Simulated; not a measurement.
Molecular dynamics on a 2×2×2 supercell (24 atoms) of Li2O (antifluorite), relaxed with r2SCAN. Forces come from r2SCAN: Langevin thermostat and barostat (NPT), 800 K, steps of 1 fs. Spin polarisation is off, nuclei are classical, and the run is far too short for thermal averages.

```yaml
crystal:
  lattice:
    - [0.0, 4.5727368935, 4.5727368935]
    - [4.5727368935, 0.0, 4.5727368935]
    - [4.5727368935, 4.5727368935, 0.0]
  atoms:
    - { symbol: O, position: [0.0, 0.0, 0.0] }
    - { symbol: Li, position: [0.125, 0.125, 0.125] }
    - { symbol: Li, position: [0.375, 0.375, 0.375] }
    - { symbol: O, position: [0.0, 0.0, 0.5] }
    - { symbol: Li, position: [0.125, 0.125, 0.625] }
    - { symbol: Li, position: [0.375, 0.375, 0.875] }
    - { symbol: O, position: [0.0, 0.5, 0.0] }
    - { symbol: Li, position: [0.125, 0.625, 0.125] }
    - { symbol: Li, position: [0.375, 0.875, 0.375] }
    - { symbol: O, position: [0.0, 0.5, 0.5] }
    - { symbol: Li, position: [0.125, 0.625, 0.625] }
    - { symbol: Li, position: [0.375, 0.875, 0.875] }
    - { symbol: O, position: [0.5, 0.0, 0.0] }
    - { symbol: Li, position: [0.625, 0.125, 0.125] }
    - { symbol: Li, position: [0.875, 0.375, 0.375] }
    - { symbol: O, position: [0.5, 0.0, 0.5] }
    - { symbol: Li, position: [0.625, 0.125, 0.625] }
    - { symbol: Li, position: [0.875, 0.375, 0.875] }
    - { symbol: O, position: [0.5, 0.5, 0.0] }
    - { symbol: Li, position: [0.625, 0.625, 0.125] }
    - { symbol: Li, position: [0.875, 0.875, 0.375] }
    - { symbol: O, position: [0.5, 0.5, 0.5] }
    - { symbol: Li, position: [0.625, 0.625, 0.625] }
    - { symbol: Li, position: [0.875, 0.875, 0.875] }
kpoints:
  mp_grid: { grid: [4, 4, 4] }
hamiltonian:
  xc: r2scan
scf:
  occupations: { method: fermi_dirac, width: 0.069 }
md:
  ensemble: npt_langevin
  temperature: 800
  timestep: 1.0
  n_steps: 20
  initial_velocities: maxwell_boltzmann
  seed: 2276
```

Run as `dft run input.yaml --threads 4 --pin off --max-ram 3686MiB --backend cpu --events-out ev --progress --plain --runs-dir out`. It ended after 7.6 min on 4 threads of Arm Neoverse N1, with other jobs on the host, load about 0.9 per core; peak host memory 1.6 GiB.

```csv
step,t (fs),T (K),free energy F from step 0 (meV/atom),kinetic energy (meV/atom),pressure (GPa),volume (Å³/atom),largest force (eV/Å)
0,0,767,0.0,99.1,1.33,7.97,0.00
1,1,758,0.8,97.9,1.34,7.97,0.20
2,2,766,3.3,99.1,1.43,7.97,0.41
3,3,742,7.2,95.9,1.53,7.97,0.62
4,4,682,12.3,88.1,1.60,7.97,0.84
5,5,637,18.3,82.3,1.74,7.96,1.06
6,6,585,25.1,75.6,1.90,7.96,1.27
7,7,547,32.3,70.7,2.11,7.95,1.48
8,8,491,39.8,63.5,2.31,7.95,1.66
9,9,429,47.1,55.4,2.52,7.94,1.82
10,10,381,54.1,49.2,2.74,7.94,1.94
11,11,330,60.4,42.6,2.92,7.93,2.03
12,12,273,65.7,35.3,3.05,7.93,2.09
13,13,254,70.3,32.9,3.23,7.92,2.12
14,14,231,74.2,29.9,3.38,7.92,2.13
```

The temperature goes from 767 K to 231 K in 14 fs. The thermostat hasn't had time to restore it. The atoms start on their lattice sites with kinetic energy alone, so much of it first passes into potential energy. The job's limit cut the run after 14 of 20 steps.

Positions (Å) and forces (eV/Å) at step 14:
```
cell (Å): 0.000 4.563 4.563; 4.563 0.000 4.563; 4.563 4.563 0.000
O    0.065  -0.002  -0.099    -0.332   0.112   0.894
Li   1.190   1.124   1.246    -0.001   0.502  -0.395
Li   3.409   3.459   3.532     0.660  -0.235  -1.355
O    2.174   2.225   0.046     0.973   0.036   0.143
Li   3.481   3.341   1.153    -0.568   0.666   0.276
Li   5.659   5.713   3.348    -0.122   0.011   0.633
O    2.286  -0.075   2.358    -0.373   0.545  -0.503
Li   3.223   0.958   3.521     0.915   0.530  -0.607
Li   5.572   3.668   5.635     0.456  -1.873   0.910
O    4.660   2.381   2.165    -0.043  -0.994   0.511
Li   5.708   3.241   3.551    -0.343   0.926  -1.143
Li   8.162   5.757   5.553    -0.348   0.220   0.698
O   -0.007   2.323   2.367    -0.106  -0.319  -0.718
Li   1.242   3.500   3.455    -0.466  -0.714  -0.859
Li   3.449   5.816   5.759     0.088  -0.421  -0.201
O    2.291   4.479   2.205     0.260   0.878   0.337
Li   3.433   5.667   3.335    -0.185   0.245   0.106
Li   5.721   8.037   5.614    -0.254  -0.491   0.628
O    2.412   2.293   4.432    -0.957  -0.121   1.165
Li   3.245   3.538   5.644     0.935  -0.485   0.717
Li   5.696   5.700   7.982    -0.189   0.010  -0.055
O    4.533   4.587   4.519    -0.197   0.357   0.328
Li   5.767   5.614   5.784    -0.014   1.250  -0.578
Li   7.981   7.986   8.123     0.212  -0.633  -0.931
```
